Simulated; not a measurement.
Method: DFT PBE, scalar-relativistic, plane waves, PAW. Several structures of LaTlCl4 from a search were relaxed, and the powder pattern of one of them was computed from 10° to 70° in 2θ (λ = 1.5406 Å).

Cu Kα1 powder pattern (kinematic, no thermal factors).
```
2θ (°)  relative intensity
 13.43                 100
 17.20                   3
 19.99                   1
 21.41                  18
 22.71                  32
 24.16                   2
 25.33                   8
 25.39                  31
 26.46                  62
 26.49                  12
 27.05                   6
 29.17                   2
 29.46                   4
 32.52                   3
 34.71                  10
 34.80                  14
 35.15                   2
 35.58                  28
 35.62                  17
 38.33                  22
 40.63                  11
 40.76                  12
 40.82                  13
 41.07                   3
 42.98                  11
 43.62                   4
 45.81                   5
 45.88                   3
 46.37                   5
 46.72                   7
 46.82                   3
 47.41                   5
 47.46                  14
 47.49                   4
 47.59                   4
 48.48                   3
 48.52                  10
 49.49                   3
 52.02                   4
 52.14                   3
 54.48                   6
 54.54                   8
 54.78                   1
 55.77                   4
 56.39                   1
 57.37                   3
 57.49                   3
 59.14                   2
 59.44                   3
 60.38                   2
 60.96                   1
 61.01                   4
 61.12                   3
 61.21                   3
 61.28                   4
 61.38                   1
 61.53                   2
 62.87                   4
 62.92                   2
 63.61                   5
 63.69                   2
 63.87                   2
 65.59                   5
 65.61                   1
 66.42                   3
 66.55                   3
 67.74                   1
 68.02                   3
 68.12                   2
 69.38                   1
 69.46                   1
 69.62                   3
 69.77                   3
```

Problem. Which structure gives it?
A.

```
La Tl Cl
1.0
     2.53621    1.46428    8.57549
    -2.53621    1.46428    8.57549
     0.00000   -2.92856    8.57549
La Tl Cl
1 1 4
Direct
  0.00000 0.00000 0.00000
  0.50000 0.50000 0.50000
  0.89211 0.89211 0.89211
  0.10790 0.10790 0.10790
  0.63973 0.63973 0.63973
  0.36027 0.36027 0.36027
```

B.

```
La Tl Cl
1.0
     6.58794    0.00000    0.00000
     0.00000    4.43778    0.00000
    -0.01949    0.00000    8.29330
La Tl Cl
1 1 4
Cartesian
  -0.0097 2.2189 4.1467
  0.0000 0.0000 0.0000
  1.4494 0.0000 3.0787
  1.4039 2.2189 6.4947
  5.1645 2.2189 1.7986
  5.1190 0.0000 5.2146
```

C.

```
La Tl Cl
1.0
     4.90072    0.00000    0.00000
     0.00000    4.90072    0.00000
     0.00000    0.00000    7.70486
La Tl Cl
1 1 4
Direct
  0.00000 0.00000 0.00000
  0.50000 0.50000 0.50000
  0.50000 0.00000 0.78582
  0.00000 0.50000 0.21418
  0.50000 0.00000 0.21418
  0.00000 0.50000 0.78582
```

Solution. B. Its strongest line, at 2θ = 13.43°, has d = λ/(2 sin θ) = 6.588 Å and is the (1 0 0) reflection of the conventional P2/m cell with a = 6.588 Å, b = 4.438 Å, c = 8.293 Å, β = 90.1°. The others have their strongest lines at 21.4° (R-3m); 21.5° (P4/mmm). In energy it lies 31 meV/atom above the lowest of those shown.

These are computed cells and needn't be stable.

Run times: 3 of the runs behind this (PBE cell relaxation; inputs of 6 atoms) took 78 s to 3.1 min of wall time each, on one thread of Intel Xeon at 2.7 GHz. Launch command: `dft run input.yaml --threads 1 --pin off --max-ram 2560MiB --backend cpu --events-out ev --progress --plain --runs-dir out`. The hosts were shared with other jobs. The program was a development build.
